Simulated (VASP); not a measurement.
# CdO (distorted wurtzite): one PBEsol single-point calculation in two programs

```yaml
crystal:
  lattice:
    - [3.52710, 0.05890, -0.05000]
    - [-1.71250, 3.17390, -0.00080]
    - [-0.07720, -0.04600, 5.80410]
  atoms:
    - { symbol: Cd, position: [0.31470, 0.64840, 0.99720] }
    - { symbol: Cd, position: [0.66240, 0.31860, 0.48940] }
    - { symbol: O, position: [0.32230, 0.65510, 0.38520] }
    - { symbol: O, position: [0.66770, 0.34080, 0.88960] }
```

The two codes use different PAW datasets and cutoffs. VASP's cell holds 36 valence electrons and the unnamed code's 52. The unnamed code's stress includes a Pulay correction; VASP's doesn't.

Cutoffs: 520 eV in VASP, 420 eV in the unnamed code. k meshes: 6×6×4 and 6×6×4.

```tsv
	VASP	unnamed code
gap between bands v and c on the k mesh	0.08 eV	0.08 eV
least direct gap on the k mesh	0.09 eV	0.08 eV
pressure	0.6 GPa	-0.7 GPa
largest force	1.10 eV/Å	1.00 eV/Å
```

Forces (eV/Å), VASP:

```
atom      Fx      Fy      Fz
  Cd   0.101   0.871   0.189
  Cd   0.197  -0.273   0.548
   O  -0.221   0.328  -0.156
   O  -0.077  -0.926  -0.581
```

unnamed code:

```csv
atom,Fx,Fy,Fz
Cd,0.094,0.792,0.167
Cd,0.175,-0.245,0.509
O,-0.198,0.299,-0.140
O,-0.071,-0.846,-0.536
```

Cost: the PBEsol single point behind this (4 atoms in its input) took 2 min of wall time on one MPI rank of Intel Xeon Platinum 8488C. Launch command: `mpirun -np 1 vasp_std`. The host was shared, so the time is rough.
